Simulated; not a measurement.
## PaC in the rocksalt structure

Method: PBE, scalar-relativistic; collinear spin; PAW, 420 eV, Γ-centred 12×12×12 mesh, 0.05 eV Gaussian smearing. The datasets are the program's generated set soft_2.

```
Pa C
1.0
     0.00000    2.53869    2.53869
     2.53869    0.00000    2.53869
     2.53869    2.53869    0.00000
Pa C
1 1
Direct
  0.50000 0.50000 0.50000
  0.00000 0.00000 0.00000
```

The start was a prototype's sites filled with these elements, not a measured cell.

Magnetic state: non-magnetic, site spin moments none.

The geometry was relaxed with PBE and stays fixed; the gap of the first row includes a band path, the others are on their meshes. A negative pressure means that the level wants a smaller cell.

```csv
level,k-mesh,gap (eV),P (GPa),f electrons (Löwdin),rough cost (core-min)
PBE,12×12×12,metal,0.0,1.46,–
r²SCAN,"12×12×12, 500 eV",metal,1.2,1.40,0.25
"PBE with spin–orbit coupling, moments started along [001]",12×12×12,metal,-1.5,1.43,1.3
LDA,12×12×12,metal,-8.1,1.46,–
```

And under PBEsol (12×12×12): gap, pressure?

Gap zero (metallic), pressure -5.4 GPa.

**Reading the ladder.**

To first order a pressure P at this geometry moves the equilibrium volume by ΔV/V ≈ P/B0, with B0 = 172 GPa from PBE's equation of state: PBE with spin–orbit coupling −1.51/171.6 = −0.9 %, about 16.2 Å³/atom; r²SCAN 1.25/171.6 = +0.7 %, about 16.5 Å³/atom; PBEsol −5.41/171.6 = −3.2 %, about 15.8 Å³/atom; LDA −8.13/171.6 = −4.7 %, about 15.6 Å³/atom (from 16.36). These are estimates, not relaxations.

The pressures rise from LDA over PBEsol to PBE. The gradient terms favour an uneven density and so weaken the binding; PBEsol's are smaller than PBE's, and LDA has none.

Pressures are a third of the stress tensor's trace; costs are rough, on shared cores (Intel(R) Xeon(R) Platinum 8488C (Sapphire Rapids)).
